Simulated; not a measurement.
## NbP: from a guess to a relaxed structure

The calculation used DFT PBE, scalar-relativistic, plane waves, PAW. Cutoff 420 eV, Gaussian smearing, Γ-centred meshes. Cell and atoms relax first on a coarse mesh and then on a finer one. In between, the cell is made exact in the group found at 0.06 Å. In metals the finer mesh still leaves noise of several meV/atom or more. The steps can't lower the symmetry of their start. No spin polarisation in the relaxation; trial moments died out in a coarse test.

Recipe of this trial structure of NbP: HfTi type (P-6m2) distorted into a subgroup (Cm, No. 8) (largest shift (Å) 0.84). Its size is a rough estimate.

```
Nb P
1.0
     2.71785   -1.58353    0.00000
     2.71785    1.58353    0.00000
    -0.00321    0.00000    4.94249
Nb P
1 1
Direct
  0.81892 0.81892 0.02355
  0.18108 0.18108 0.47645
```

The zero of energy is the elements' standard structures at the same level; no fitted shifts are applied. The references include black phosphorus.

Task: What does it relax into?

Result: The symmetry goes from Cm (No. 8) to P-6m2 (No. 187). The end has the tungsten carbide type. The volume per atom shrinks by 24.6 %, from 21.3 to 16.0 Å³. The shortest distance goes from 2.84 Å (Nb–P) to 2.55 Å (Nb–P). The energy falls by about 1.5 eV/atom (the start's value is from the coarse mesh). The end is written in a standard setting, so origin, axes and order of atoms can differ from the start's. Conventional cell: a = 3.330 Å, c = 3.342 Å. Around Nb lie 6 P at 2.55 Å; around P lie 6 Nb at 2.55 Å.

```yaml
crystal:
  lattice:
    - [3.32971, 0.00000, 0.00000]
    - [-1.66485, 2.88361, 0.00000]
    - [0.00000, 0.00000, 3.34172]
  atoms:
    - { symbol: Nb, position: [0.00000, 0.00000, 0.50000] }
    - { symbol: P, position: [0.66667, 0.33333, 0.00000] }
```

Task: How does it come out in energy, and is it a metal?

Result: The energy over the elements is −1.03 eV/atom and the gap on the 18×18×16 mesh of the 2-atom cell is 0 eV (a metal).

Whether it is stable depends on the other phases of the system, which aren't compared here.

The last run used Gaussian smearing of 0.10 eV. The reference form of P is held partly by dispersion forces, which this level lacks. A later test with randomly moved atoms came back to the same energy, though modes that don't fit the test's cell weren't probed.

Wall-clock times with 2 atoms in the input, where recorded: PBE single point (2 runs), 4.4 to 8.5 s each; PBE cell relaxation (3 runs), 7.6 s to 2.6 min each. They ran on one thread of Arm Neoverse N1. Launch command: `dft run input.yaml --threads 1 --pin off --max-ram 2560MiB --backend cpu --events-out ev --progress --plain --runs-dir out`. This isn't a like-for-like benchmark. The hosts were shared, so the times are rough. The program was a development build.
